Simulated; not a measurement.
Input

```yaml
crystal:
  lattice:
    - [-1.6511317439, 1.6511317439, 1.6511317439]
    - [1.6511317439, -1.6511317439, 1.6511317439]
    - [1.6511317439, 1.6511317439, -1.6511317439]
  atoms:
    - { symbol: Nb, position: [0.0, 0.0, 0.0] }
hamiltonian:
  xc: r2scan
  pseudopotentials:
    kind: paw
    paw:
      Nb: "pseudopotentials/Nb.paw"
basis:
  ecutwfc: 500
  fft_grid_basis: typed
kpoints:
  mp_grid: { grid: [19, 19, 19], shift: [0, 0, 0] }
magnetization:
  spin_polarized: false
scf:
  occupations: { method: fermi_dirac, width: 0.1 }
  lower_state_search: "off"
output:
  stress: true
```

Terminal output

```
Engine: dft, aarch64-unknown-linux-gnu
Pseudopotentials: kind: paw
Pseudopotential: Nb, paw, valence charge 13, recommended cutoff 500 eV (meta_gga) 
Functional definition: r2SCAN
  parameter k0 = 0.174
  parameter k1 = 0.065
  parameter a1 = 4.9479
  exchange = r2scan_x(k0 = k0, k1 = k1, a1 = a1)
  correlation = r2scan_c
Crystal: 1 atoms, lattice volume = 18.005 Å³
Basis set: ecut = 500 eV, 459 PW (Γ), exchange–correlation on 96×96×96 points (64 copies of the dense FFT grid, shifted against one another)
Bands: 11, of which v1, the nominal top of the filled ones, is band 7 counted from 1 (6 counted from 0)
Symmetry: 48 space group operations
Space group: Im-3m (ITA 229), of the structure as read, at distance tolerance 2.6e-5 Å
k-points: 220 of 6859
Non-local potential: Nb, projectors of the file, l = 0: 3, l = 1: 2, l = 2: 2, l = 3: 1
PAW form: soft (Blöchl's): semilocal exchange-correlation on the pseudo side does not see the compensation charge
PAW frozen core: Nb, regenerated for the run's functional (the file was generated under x = pbe(κ = 0.804, μ = 0.2195149727645171), c = pbe(β = 0.06672455060314922))
PAW one-centre angular grid: Nb, 590 points (default); XC on 160 Gauss nodes
Initial density: superposition of atomic densities (neutral atoms: chi_scale 0, normalization atom), corrected by the library's trained network
Initial wavefunctions: pseudopotential atomic-orbital guess
Functional: x = r2scan, c = r2scan; τ floored in thin density (d = 2e-4 eV/Å³)
SCF iter   1: F=-4563.649060 eV  HF=-4563.656177 eV  |F-HF|=7.12e-3  |Δ(HF+E_count)|=         —  Δρ=1.03e-2  dr2=1.53e-2  dr2_τ=9.75e-3  ethr=1.77e-3  ⟨swp⟩=5.1  Hψ=14820  notcnv=0
SCF iter   2: F=-4563.653612 eV  HF=-4563.653270 eV  |F-HF|=3.42e-4  |Δ(HF+E_count)|=   2.91e-3  Δρ=3.42e-3  dr2=6.35e-4  dr2_τ=5.93e-4  ethr=1.18e-4  ⟨swp⟩=2.9  Hψ=5883  notcnv=0
SCF iter   3: F=-4563.653665 eV  HF=-4563.653592 eV  |F-HF|=7.36e-5  |Δ(HF+E_count)|=   3.22e-4  Δρ=1.36e-3  dr2=9.21e-5  dr2_τ=1.88e-5  ethr=4.88e-6  ⟨swp⟩=1.8  Hψ=3176  notcnv=0
SCF iter   4: F=-4563.653675 eV  HF=-4563.653675 eV  |F-HF|=1.75e-7  |Δ(HF+E_count)|=   8.36e-5  Δρ=7.53e-5  dr2=5.19e-7  dr2_τ=4.88e-8  ethr=7.08e-7  ⟨swp⟩=2.5  Hψ=3431  notcnv=0
iter 5 did not close the SCF: its close was put off for the readings that it lacked (scf_convergence_deferred on its scf_iter line)
SCF iter   5: F=-4563.653675 eV  HF=-4563.653675 eV  |F-HF|=4.87e-9  |Δ(HF+E_count)|=   2.80e-7  Δρ=2.36e-5  dr2=5.10e-8  dr2_τ=3.03e-8  ethr=3.99e-9  ⟨swp⟩=2.0  Hψ=3847  notcnv=0
SCF iter   6: F=-4563.653675 eV  HF=-4563.653675 eV  |F-HF|=6.11e-10  |Δ(HF+E_count)|=   5.46e-9  Δρ=4.99e-6  dr2=2.23e-9  dr2_τ=2.28e-10  ethr=3.93e-10  ⟨swp⟩=2.0  Hψ=8437  notcnv=0
SCF 1 converged in 6 iterations: F = -4563.653675 eV  dr2 = 2.23e-9
SCF converged after 6 iterations
Free energy (F): -4563.653675 eV
Harris-Foulkes:  -4563.653675 eV  (|F-HF|=6.11e-10)
Internal energy: -4563.608871 eV  (E = F + TS)
E sigma→0 (E₀):  -4563.631273 eV
Entropy (-TS):   -0.044804 eV (-44.804 meV/atom)
Fermi energy:    17.763676 eV
--- Per-component energies (eV) ---
  E_band       = -78.226984
  E_kinetic    = 394.277069
  E_local      = -690.777039  (includes V_loc(G=0)·N_el)
  E_nonlocal   = 119.514043
  E_hartree    = 214.505458
  E_xc         = -169.745382
  E_vxc        = -236.905143  (∫ρ·V_xc dr)
  E_paw        = -3090.258758  (= ΣΔE_a)
  E_vpaw       = -108.287550  (= ΣTr[D̂ρ^β])
  E_aug_tail   = 0.000004  (compensation charges beyond the density's cutoff)
  E_vtau       = 14.939796  (kinetic-family band-sum trace: ∫τ·v_τ [+ j·A + Jᵃ·Aᵃ] dr)
  E_ewald      = -1340.931836
  E_core_change = -0.192431  (= ΣΔE_core)
  E_smearing   = -0.044804  (= −TS)
  E_closure    = -0.000000  (closes the sum)
  Σ components = -4563.653675   (vs F -4563.653675, Δ=0.00e0)
--- Stress (GPa, compression-positive) ---
        0.318904       0.000000       0.000000
       -0.000000       0.318904      -0.000000
       -0.000000       0.000000       0.318904
  P = ⅓ Tr σ = 0.3189 GPa (3.189 kbar)
```

Command:

```sh
dft run input.yaml --threads 2 --pin off --max-ram 5120MiB --backend cpu --events-out ev --progress --plain --runs-dir out
```

On 2 threads of Arm Neoverse V1 (shared host) this took about 3.2 s of wall time and 6.2 s of CPU time, with 0.38 GiB at the peak.
